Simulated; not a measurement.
# Forms of SiP7: one energy to predict

Level of theory: DFT PBE, scalar-relativistic, plane waves, PAW. All cells share a 420 eV cutoff and Γ-centred k meshes spaced at most about 0.3 Å⁻¹ (about 0.25 or finer for metals, 2π included). No spin polarisation.

These are static total energies at zero pressure. Rows are sorted by volume; energies count from the lowest form computed. Coordination counts P atoms around Si (those within 1.25 times the shortest such distance or 1.15 times the sum of covalent radii; a plus sign parts nearer from farther groups).

```tsv
row	form	source	atoms	coordination	V (Å³/atom)	gap on mesh (eV)	ΔE (meV/atom)
1	Fmmm	invented	8	Si 6	14.8	0	54
2	Pm-3m	invented	8	Si 6	14.8	0	?
3	R3m	invented	8	Si 3+3	16.6	0	0
4	Pm	invented	8	Si 3	19.0	0	60
5	P-3m1	invented	16	Si 3	21.8	0	48
```

The cell of row 2:

```cif
data_structure
_symmetry_space_group_name_H-M 'Pm-3m'
_symmetry_Int_Tables_number 221
_cell_length_a 4.9142
_cell_length_b 4.9142
_cell_length_c 4.9142
_cell_angle_alpha 90.000
_cell_angle_beta 90.000
_cell_angle_gamma 90.000
_cell_volume 118.67
loop_
_atom_site_label
_atom_site_type_symbol
_atom_site_symmetry_multiplicity
_atom_site_Wyckoff_symbol
_atom_site_fract_x
_atom_site_fract_y
_atom_site_fract_z
_atom_site_occupancy
Si1 Si 1 a 0.00000 0.00000 0.00000 1
P1 P 3 d 0.50000 0.00000 0.00000 1
P2 P 3 c 0.00000 0.50000 0.50000 1
P3 P 1 b 0.50000 0.50000 0.50000 1
```

Question: Estimate the missing energy, and say where the row ranks.

Answer: 57 meV/atom, which puts it level, within the accuracy, with row 1 and level, within the accuracy, with row 4. Counting P atoms around Si, row 2 has Si 6 and the lowest form (row 3) has Si 3+3. Row 2 holds P–P bonds in all directions (shortest 2.46 Å); the lowest form (row 3) holds P–P nets (shortest 2.27 Å).

An observed structure of this formula, if there is one, may be missing.

For metals, differences of a few meV/atom aren't resolved. No dispersion correction is applied, so the spacing and binding between layers, chains or molecules are poorly described (P-3m1, Pm), and this can change margins and order among such cells. In R3m, Fmmm, Pm-3m, Pm an odd number of electrons in the primitive cell allows no gap without spin; a larger cell or a magnetic state could open one. Cells relaxed within their symmetry can be saddle points. Some candidate types were left out of the draw beforehand, so a known form may be missing.
